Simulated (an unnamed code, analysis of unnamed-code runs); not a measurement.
## MgH2(001): segregation of V_Mg

Question: does neutral V_Mg prefer the (001) surface of MgH2 or the inside, and by how much? The same defect is put at one site in each of several layers from the top towards the middle of one slab. Model: a cell of 96 host atoms with 1 Mg taken out.

Program: the unnamed code. Level of theory: plane-wave PAW DFT, PBEsol and HSE06; a slab with vacuum, neutral defects. Results are calculated unless marked as measured.

## Step 1: Set-up

The cell holds 95 atoms: 31 Mg and 64 H. Cell: a = 8.958 Å, b = 9.791 Å, c = 23.000 Å, α = 90.0°, β = 90.0°, γ = 90.0°. It derives from MgH2 (space group Pbcn), repeated 2×2×1. Vacuum lies along c. Nearest the centre at fractional (0.750, 0.625, 0.684): H89 at 1.84 Å, H90 at 1.84 Å, H88 at 1.87 Å, H68 at 1.87 Å, H94 at 2.87 Å, H70 at 2.87 Å, Mg32 at 3.35 Å, Mg79 at 3.35 Å.

The cell's shortest repeat is 9.0 Å.

## Step 2: The clean slab

The slab is cut stoichiometric, symmetric and without a dipole, at the in-plane lattice of the database's bulk structure, and all its atoms relax. Miller indices refer to pymatgen's conventional standard cell, whose axes can be ordered otherwise than in the space-group symbol.

slab/input.yaml reads:

```yaml
crystal:
  lattice:
    - [4.479072, 0.0, 0.0]
    - [0.0, 4.895504, 0.0]
    - [0.0, 0.0, 23.0]
  atoms:
    - { symbol: Mg, position: [0.5, 0.25, 0.4604996] }
    - { symbol: Mg, position: [1.0, 0.75, 0.4222694] }
    - { symbol: Mg, position: [0.5, 0.75, 0.3050385] }
    - { symbol: Mg, position: [1.0, 0.25, 0.3432687] }
    - { symbol: Mg, position: [0.5, 0.25, 0.6949615] }
    - { symbol: Mg, position: [1.0, 0.75, 0.6567313] }
    - { symbol: Mg, position: [0.5, 0.75, 0.5395004] }
    - { symbol: Mg, position: [1.0, 0.25, 0.5777306] }
    - { symbol: H, position: [0.2723075, 0.5801877, 0.4744598] }
    - { symbol: H, position: [0.7723075, 0.4198123, 0.4083093] }
    - { symbol: H, position: [0.2276925, 0.0801877, 0.4083093] }
    - { symbol: H, position: [0.7276925, 0.9198123, 0.4744598] }
    - { symbol: H, position: [0.2723075, 0.0801877, 0.2910784] }
    - { symbol: H, position: [0.7723075, 0.9198123, 0.3572289] }
    - { symbol: H, position: [0.2276925, 0.5801877, 0.3572289] }
    - { symbol: H, position: [0.7276925, 0.4198123, 0.2910784] }
    - { symbol: H, position: [0.2723075, 0.5801877, 0.7089216] }
    - { symbol: H, position: [0.7723075, 0.4198123, 0.6427711] }
    - { symbol: H, position: [0.2276925, 0.0801877, 0.6427711] }
    - { symbol: H, position: [0.7276925, 0.9198123, 0.7089216] }
    - { symbol: H, position: [0.2723075, 0.0801877, 0.5255402] }
    - { symbol: H, position: [0.7723075, 0.9198123, 0.5916907] }
    - { symbol: H, position: [0.2276925, 0.5801877, 0.5916907] }
    - { symbol: H, position: [0.7276925, 0.4198123, 0.5255402] }
basis:
  ecutwfc: 420
  xc_grid: 2
hamiltonian:
  xc: pbesol
  pseudopotentials: { kind: paw, paw: { folder: soft_1 }, xc_functional: pbe }
kpoints:
  mp_grid: { grid: [4, 4, 1] }
scf:
  occupations: { method: fermi_dirac, width: 0.01 }
  max_iter: 100
relax:
  f_tol: 0.01
  max_steps: 100
  random_displacement: { amplitude: 0.03, seed: 8489 }
output:
  forces: true
  eigenvalues: true
```

Started as:

```console
$ dft run input.yaml --threads 32 --pin off --max-ram 84787MiB --backend cuda --events-out ev --progress --plain --runs-dir out --max-vram 78GiB
```

Numbers of over 12 decimals in the logs are rounded to 6 here.

Log:

```text
[... repeated set-up lines and file paths are left out, and long positions are rounded to six places ...]
The last accepted step is kept in <dir> (removed where the run ends without a failure and the disk answers)
Engine: dft, aarch64-unknown-linux-gnu
Pseudopotentials: kind: paw
Pseudopotential: Mg, paw, valence charge 10, recommended cutoff 420 eV (normal), soft_1/Mg.paw
Pseudopotential: H, paw, valence charge 1, recommended cutoff 420 eV (normal), soft_1/H.paw
Functional definition: PBEsol
  exchange = pbesol_x
  correlation = pbesol_c
[...]
Crystal: 24 atoms, lattice volume = 504.328 Å³
Basis set: ecut = 420 eV, 9847 PW (Γ), exchange–correlation on 60×72×320 points (8 copies of the dense FFT grid, shifted against one another)
Bands: 72, of which v1, the nominal top of the filled ones, is band 48 counted from 1 (47 counted from 0)
Symmetry: 1 space group operations
k-points: 10 of 16 (time reversal used)
Non-local potential: Mg, projectors of the file, l = 0: 3, l = 1: 2, l = 2: 1
Non-local potential: H, projectors of the file, l = 0: 2, l = 1: 1
PAW form: soft (Blöchl's): semilocal exchange-correlation on the pseudo side does not see the compensation charge
PAW frozen core: Mg, regenerated for the run's functional, and the local potential with it (the file was generated under x = pbe(κ = 0.804, μ = 0.219515), c = pbe(β = 0.066725))
PAW one-centre angular grid: Mg, 110 points (default); XC on 64 Gauss nodes
PAW one-centre angular grid: H, 110 points (default); XC on 64 Gauss nodes
Initial density: superposition of atomic densities (neutral atoms: chi_scale 0, normalization atom)
Initial wavefunctions: pseudopotential atomic-orbital guess
[...]
Functional: x = pbesol(κ = 0.804, μ = 0.123457), c = pbesol(β = 0.046)
SCF iter   1: F=—  HF=-15554.892836 eV  |F-HF|=—  |Δ(HF+E_count)|=         —  Δρ=5.51e-2  dr2=1.61e1  ethr=3.10e-3  ⟨swp⟩=8.1  Hψ=3422  notcnv=0  defer=61
preconditioner: auto → Resta (q_TF=auto, 2.069 Å⁻¹)  ε∞=1.9  [insulator: Δε(μ)=4.176 eV  Ē_g=9.931 eV  σ=0.010 eV  W_gap=1.00  n_scr=78 (ndim 8)  ℏωp=9.4 eV  f_vac=0.452  D(μ)=0.00/eV (n_scr^D=0)  ε∞_Penn≈1.9  vacuum switching on, ρ_ref=7.2e-3 e/Å³]
SCF iter   2: F=—  HF=-15550.008204 eV  |F-HF|=—  |Δ(HF+E_count)|=    4.88e0  Δρ=2.20e-2  dr2=2.84e0  ethr=3.10e-3  ⟨swp⟩=2.1  Hψ=1049  notcnv=0  defer=182
[...]
SCF iter  10: F=-15549.146159 eV  HF=-15549.146159 eV  |F-HF|=5.28e-11  |Δ(HF+E_count)|=   3.47e-9  Δρ=7.91e-8  dr2=7.56e-11  ethr=3.42e-12  ⟨swp⟩=1.8  Hψ=1679  notcnv=0
SCF 1 converged in 10 iterations: F = -15549.146159 eV  dr2 = 7.56e-11
[...]
relax step   1: F+E_penalty+E_count = -15549.14615896 eV  Δ(F+E_penalty+E_count) = +0.000e0 eV  max|allowed force component| = 7.156e-1 eV/Å  Δτ_max = 0.0000 Å  (10 SCF iters, dr2 threshold 2.50e-6 eV, accepted)
[...]
relax step   2: F+E_penalty+E_count = -15549.57642156 eV  Δ(F+E_penalty+E_count) = -4.303e-1 eV  max|allowed force component| = 2.306e-1 eV/Å  Δτ_max = 0.1947 Å  (6 SCF iters, dr2 threshold 3.20e-5 eV, accepted)
[...]
relax step   5: F+E_penalty+E_count = -15549.62462850 eV  Δ(F+E_penalty+E_count) = -3.479e-4 eV  max|allowed force component| = 3.089e-3 eV/Å  Δτ_max = 0.0069 Å  (5 SCF iters, accepted)
SCF converged after 5 iterations
[...]
k-point 1: bands = ["-75.6451", "-75.6431", "-75.5391", "-75.5380", [... 52 left out ...] "3.8828", "4.0940", "4.1782", "4.6134"]
  k-point 2: bands = ["-75.6451", "-75.6431", "-75.5391", "-75.5379", [... 52 left out ...] "4.2542", "4.2546", "4.5209", "4.5226"]
  [... further k-points left out ...]
--- Relaxed structure (5 steps of the walk, 5 accepted, 0 SCFs on fresh bases) ---
  F+E_penalty+E_count = -15549.62462850 eV   max|allowed force component| = 3.089e-3 eV/Å
  atoms:
    - { symbol: Mg, position: [0.499881, 0.250574, 0.459132] }
    - { symbol: Mg, position: [0.999925, 0.750476, 0.424328] }
    - { symbol: Mg, position: [0.499995, 0.750427, 0.316000] }
    - { symbol: Mg, position: [0.999966, 0.250454, 0.338560] }
    - { symbol: Mg, position: [0.499938, 0.250839, 0.683890] }
    - { symbol: Mg, position: [0.999908, 0.750825, 0.661347] }
    - { symbol: Mg, position: [0.500027, 0.750671, 0.540774] }
    - { symbol: Mg, position: [1.000001, 0.250777, 0.575573] }
    - { symbol: H, position: [0.269723, 0.577890, 0.476126] }
    - { symbol: H, position: [0.765084, 0.426037, 0.406090] }
    - { symbol: H, position: [0.234713, 0.074966, 0.406098] }
    - { symbol: H, position: [0.730092, 0.923215, 0.476095] }
    - { symbol: H, position: [0.255964, 0.032680, 0.289006] }
    - { symbol: H, position: [0.774963, 0.933929, 0.360843] }
    - { symbol: H, position: [0.225063, 0.566939, 0.360862] }
    - { symbol: H, position: [0.744011, 0.468212, 0.288999] }
[...]
- { symbol: H, position: [0.269795, 0.077997, 0.523814] }
    - { symbol: H, position: [0.765137, 0.926335, 0.593815] }
    - { symbol: H, position: [0.234748, 0.575241, 0.593816] }
    - { symbol: H, position: [0.730079, 0.423273, 0.523800] }
```

The job ended after 3.2 s (1 × NVIDIA GB200 with 32 threads of Arm Neoverse V2, shared host; peak memory 1.2 GiB).

Step by step:

```
step  energy less that of the first step (eV)  largest force component (eV/Å)
   1                                   0.0000                          0.7156
   3                                  -0.4704                          0.1493
   5                                  -0.4785                          0.0031
```

The atoms that moved most (Å, from the sites as typed, ahead of the random displacement, the mean shift of all atoms taken out):

```
atom      dx      dy      dz  length
 Mg5   0.000   0.001  -0.254   0.254
 Mg3   0.000  -0.001   0.253   0.253
 H13  -0.073  -0.236  -0.047   0.251
 H20   0.073   0.236   0.046   0.251
 H16   0.073   0.234  -0.047   0.250
 H17  -0.073  -0.234   0.046   0.249
 H18   0.012   0.068  -0.085   0.109
 H15  -0.011  -0.068   0.085   0.109
```

Final coordinates:

```xyz
24
Lattice="4.4791 0.0000 0.0000 0.0000 4.8955 0.0000 0.0000 0.0000 23.0000" Properties=species:S:1:pos:R:3
Mg    2.2390    1.2267   10.5600
Mg    4.4787    3.6740    9.7595
Mg    2.2395    3.6737    7.2680
Mg    4.4789    1.2261    7.7869
Mg    2.2393    1.2280   15.7295
Mg    4.4787    3.6757   15.2110
Mg    2.2397    3.6749   12.4378
Mg    4.4791    1.2277   13.2382
H     1.2081    2.8291   10.9509
H     3.4269    2.0857    9.3401
H     1.0513    0.3670    9.3403
H     3.2701    4.5196   10.9502
H     1.1465    0.1600    6.6471
H     3.4711    4.5721    8.2994
H     1.0081    2.7755    8.2998
H     3.3325    2.2921    6.6470
H     1.1461    2.6095   16.3505
H     3.4707    2.1263   14.6980
H     1.0072    0.3298   14.6987
H     3.3318    4.7416   16.3505
H     1.2084    0.3818   12.0477
H     3.4271    4.5349   13.6577
H     1.0515    2.8161   13.6578
H     3.2701    2.0721   12.0474
```

With the common shift taken out, atoms move by up to 0.25 Å from the bulk-cut sites, and by up to 0.25 Å along the normal.

On a dense mesh the slab's energy differs by under 1 meV an atom, so the sampling is kept; the layers are compared at one sampling, where most of this error should cancel, which was not tested.

## Step 3: Does the supercell reconstruct?

The clean supercell is relaxed from displaced atoms, since a reconstruction that only the larger cell allows would otherwise be counted to the defect.

pristine.relax/input.yaml reads:

```yaml
crystal:
  lattice:
    - [8.958144, 0.0, 0.0]
    - [0.0, 9.791008, 0.0]
    - [0.0, 0.0, 23.0]
  atoms:
    - { symbol: Mg, position: [0.24994065, 0.12528681, 0.45913202] }
    - { symbol: Mg, position: [0.49996246, 0.37523803, 0.42432807] }
    - { symbol: Mg, position: [0.24999738, 0.37521367, 0.31600019] }
    - { symbol: Mg, position: [0.49998277, 0.12522717, 0.3385601] }
[... 86 atom lines left out ...]
    - { symbol: H, position: [0.61242891, 0.53368819, 0.63907433] }
    - { symbol: H, position: [0.87192509, 0.98428037, 0.71089163] }
    - { symbol: H, position: [0.63489731, 0.53899873, 0.52381393] }
    - { symbol: H, position: [0.88256842, 0.96316744, 0.59381516] }
    - { symbol: H, position: [0.61737409, 0.78762033, 0.59381632] }
    - { symbol: H, position: [0.86503965, 0.71163637, 0.52379969] }
basis:
  ecutwfc: 420
  xc_grid: 2
hamiltonian:
  xc: pbesol
  pseudopotentials: { kind: paw, paw: { folder: soft_1 }, xc_functional: pbe }
kpoints:
  mp_grid: { grid: [2, 2, 1] }
scf:
  occupations: { method: fermi_dirac, width: 0.01 }
  max_iter: 80
output:
  forces: true
relax:
  f_tol: 0.015
  max_steps: 80
  random_displacement: { amplitude: 0.05, seed: 8498 }
```

Log:

```text
[...]
Crystal: 96 atoms, lattice volume = 2017.313 Å³
Basis set: ecut = 420 eV, 39409 PW (Γ), exchange–correlation on 120×144×320 points (8 copies of the dense FFT grid, shifted against one another)
Bands: 288, of which v1, the nominal top of the filled ones, is band 192 counted from 1 (191 counted from 0)
Symmetry: 1 space group operations
k-points: 4
[...]
SCF iter   1: F=—  HF=-62219.458142 eV  |F-HF|=—  |Δ(HF+E_count)|=         —  Δρ=5.51e-2  dr2=6.10e1  ethr=3.10e-3  ⟨swp⟩=7.8  Hψ=5559  notcnv=0  defer=170
[...]
SCF iter   2: F=—  HF=-62201.315122 eV  |F-HF|=—  |Δ(HF+E_count)|=    1.81e1  Δρ=2.23e-2  dr2=1.11e1  ethr=3.10e-3  ⟨swp⟩=2.0  Hψ=1619  notcnv=0  defer=349
[...]
SCF iter   7: F=-62197.905667 eV  HF=-62197.905668 eV  |F-HF|=9.75e-7  |Δ(HF+E_count)|=   4.53e-6  Δρ=5.34e-6  dr2=2.11e-6  ethr=1.46e-9  ⟨swp⟩=4.2  Hψ=2962  notcnv=0
SCF 1 converged in 7 iterations: F = -62197.905667 eV  dr2 = 2.11e-6
[...]
- { symbol: H, position: [0.371940, 0.984450, 0.711005] }
    - { symbol: H, position: [0.134874, 0.539144, 0.523916] }
    - { symbol: H, position: [0.382587, 0.963281, 0.593930] }
[...]
- { symbol: Mg, position: [0.749994, 0.125419, 0.459278] }
    - { symbol: Mg, position: [0.999889, 0.375341, 0.424415] }
    - { symbol: Mg, position: [0.749808, 0.375356, 0.316161] }
    - { symbol: Mg, position: [0.999851, 0.125339, 0.338637] }
    - { symbol: Mg, position: [0.750133, 0.125448, 0.683971] }
    - { symbol: Mg, position: [0.999997, 0.375562, 0.661454] }
    - { symbol: Mg, position: [0.750022, 0.375502, 0.540880] }
    - { symbol: Mg, position: [1.000045, 0.125516, 0.575695] }
[...]
- { symbol: Mg, position: [0.749997, 0.625595, 0.683970] }
    - { symbol: Mg, position: [1.000193, 0.875505, 0.661458] }
    - { symbol: Mg, position: [0.750070, 0.875485, 0.540923] }
    - { symbol: Mg, position: [1.000064, 0.625516, 0.575718] }
[...]
- { symbol: H, position: [0.634869, 0.539152, 0.523929] }
    - { symbol: H, position: [0.882589, 0.963363, 0.593988] }
    - { symbol: H, position: [0.617460, 0.787690, 0.593965] }
    - { symbol: H, position: [0.865111, 0.711781, 0.523947] }
[key lines of the parts left out:]
SCF converged after 5 iterations
```

The job ended after 3.3 s (1 × NVIDIA GB200 with 32 threads; peak memory 1.3 GiB; 16 s of CPU time).

Atoms end at most 0.00 Å from the small cell's positions, so the small cell's structure is at least a local minimum.

(Continued in part 2 of 3.)

[Logs are printed without paths, hosts, clocks, repeated set-up lines and the standing remarks that a program may print on its own settings, such as how far it seeks lower states.]

[Hosts, paths, dates, database ids (printed as entryN), source tags and the programs' standing remarks are cut or masked in the printed files.]

[Maps of the electrostatic potential energy from the unnamed code leave out the sawtooth potential of an applied field or a dipole correction, so their vacuum need not be flat.]
